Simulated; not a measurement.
An input:

```yaml
crystal:
  lattice:
    - [2.7391880258, 0.0, 0.0]
    - [-1.3695940129, 2.3722064161, 0.0]
    - [0.0, 0.0, 4.4118668232]
  atoms:
    - { symbol: Re, position: [0.3333333333, 0.6666666667, 0.25] }
    - { symbol: Re, position: [0.6666666667, 0.3333333333, 0.75] }
hamiltonian:
  xc: lda
  pseudopotentials:
    kind: paw
    paw:
      Re: "pseudopotentials/Re.paw"
basis:
  ecutwfc: 800
  fft_grid_basis: typed
kpoints:
  mp_grid: { grid: [13, 13, 7], shift: [0, 0, 0] }
magnetization:
  spin_polarized: false
scf:
  occupations: { method: fermi_dirac, width: 0.1 }
  lower_state_search: "off"
output:
  stress: true
```

Terminal output

```
Warning: the record states the generating functional pbe (its physics header spells it `PBE`), which answers neither for hamiltonian.xc's functional nor for the lda family's — results may be inconsistent (PPs are generated against a specific XC)
Engine: dft, x86_64-unknown-linux-gnu
Pseudopotentials: kind: paw
Pseudopotential: Re, paw, valence charge 15, recommended cutoff 420 eV (normal) 
Functional definition: SPW92
  exchange = slater_x
  correlation = pw_c
Crystal: 2 atoms, lattice volume = 28.668 Å³
Basis set: ecut = 800 eV, 1473 PW (Γ)
Bands: 19, of which v1, the nominal top of the filled ones, is band 15 counted from 1 (14 counted from 0)
Symmetry: 24 space group operations
Space group: P63/mmc (ITA 194), of the structure as read, at distance tolerance 3.1e-5 Å
k-points: 84 of 1183
Non-local potential: Re, projectors of the file, l = 0: 3, l = 1: 2, l = 2: 2, l = 3: 1
PAW form: soft (Blöchl's): semilocal exchange-correlation on the pseudo side does not see the compensation charge
PAW frozen core: Re, regenerated for the run's functional, and the local potential with it (the file was generated under x = pbe(κ = 0.804, μ = 0.2195149727645171), c = pbe(β = 0.06672455060314922))
PAW one-centre angular grid: Re, 590 points (default); XC on 64 Gauss nodes
Initial density: superposition of atomic densities (neutral atoms: chi_scale 0, normalization atom), corrected by the library's trained network
Initial wavefunctions: pseudopotential atomic-orbital guess
Functional: x = slater, c = lda
SCF iter   1: F=—  HF=-21215.333763 eV  |F-HF|=—  |Δ(HF+E_count)|=         —  Δρ=1.03e-2  dr2=1.43e-2  ethr=1.77e-3  ⟨swp⟩=5.3  Hψ=7353  notcnv=0
SCF iter   2: F=—  HF=-21215.332557 eV  |F-HF|=—  |Δ(HF+E_count)|=   1.21e-3  Δρ=6.12e-3  dr2=5.20e-3  ethr=4.78e-5  ⟨swp⟩=1.2  Hψ=2315  notcnv=0
SCF iter   3: F=—  HF=-21215.331635 eV  |F-HF|=—  |Δ(HF+E_count)|=   9.23e-4  Δρ=3.25e-4  dr2=1.26e-5  ethr=1.73e-5  ⟨swp⟩=2.0  Hψ=2127  notcnv=0
SCF iter   4: F=—  HF=-21215.331625 eV  |F-HF|=—  |Δ(HF+E_count)|=   1.00e-5  Δρ=8.51e-5  dr2=1.32e-6  ethr=4.20e-8  ⟨swp⟩=2.2  Hψ=2800  notcnv=0
iter 5 did not close the SCF: its close was put off for the readings that it lacked (scf_convergence_deferred on its scf_iter line)
SCF iter   5: F=-21215.331624 eV  HF=-21215.331624 eV  |F-HF|=8.01e-9  |Δ(HF+E_count)|=   5.58e-7  Δρ=1.60e-5  dr2=2.63e-8  ethr=4.40e-9  ⟨swp⟩=3.0  Hψ=3044  notcnv=0
SCF iter   6: F=-21215.331624 eV  HF=-21215.331624 eV  |F-HF|=1.82e-11  |Δ(HF+E_count)|=   4.25e-9  Δρ=2.01e-6  dr2=4.01e-10  ethr=8.77e-11  ⟨swp⟩=2.2  Hψ=5280  notcnv=0
SCF 1 converged in 6 iterations: F = -21215.331624 eV  dr2 = 4.01e-10
SCF converged after 6 iterations
Free energy (F): -21215.331624 eV
Harris-Foulkes:  -21215.331624 eV  (|F-HF|=1.82e-11)
Internal energy: -21215.281294 eV  (E = F + TS)
E sigma→0 (E₀):  -21215.306459 eV
Entropy (-TS):   -0.050330 eV (-25.165 meV/atom)
Fermi energy:    24.367781 eV
--- Per-component energies (eV) ---
  E_band       = -132.201852
  E_kinetic    = 1087.615432
  E_local      = -1485.454890  (includes V_loc(G=0)·N_el)
  E_nonlocal   = 107.892733
  E_hartree    = 533.279009
  E_xc         = -803.423065
  E_vxc        = -611.512441  (∫ρ·V_xc dr)
  E_paw        = -16803.821843  (= ΣΔE_a)
  E_vpaw       = -297.301175  (= ΣTr[D̂ρ^β])
  E_aug_tail   = -0.000009  (compensation charges beyond the density's cutoff)
  E_ewald      = -3852.006812
  E_core_change = 0.638152  (= ΣΔE_core)
  E_smearing   = -0.050330  (= −TS)
  E_closure    = 0.000000  (closes the sum)
  Σ components = -21215.331624   (vs F -21215.331624, Δ=0.00e0)
--- Stress (GPa, compression-positive) ---
       -0.017852       0.000000       0.000000
        0.000000      -0.017852       0.000000
        0.000000       0.000000      -0.019494
  P = ⅓ Tr σ = -0.0184 GPa (-0.184 kbar)
```

Command:

```sh
dft run input.yaml --threads 2 --pin off --max-ram 5120MiB --backend cpu --events-out ev --progress --plain --runs-dir out
```

On 2 threads of Intel(R) Xeon(R) 6975P-C (Granite Rapids) (shared host) this took about 1.3 s of wall time and 2.4 s of CPU time, with 0.43 GiB at the peak.
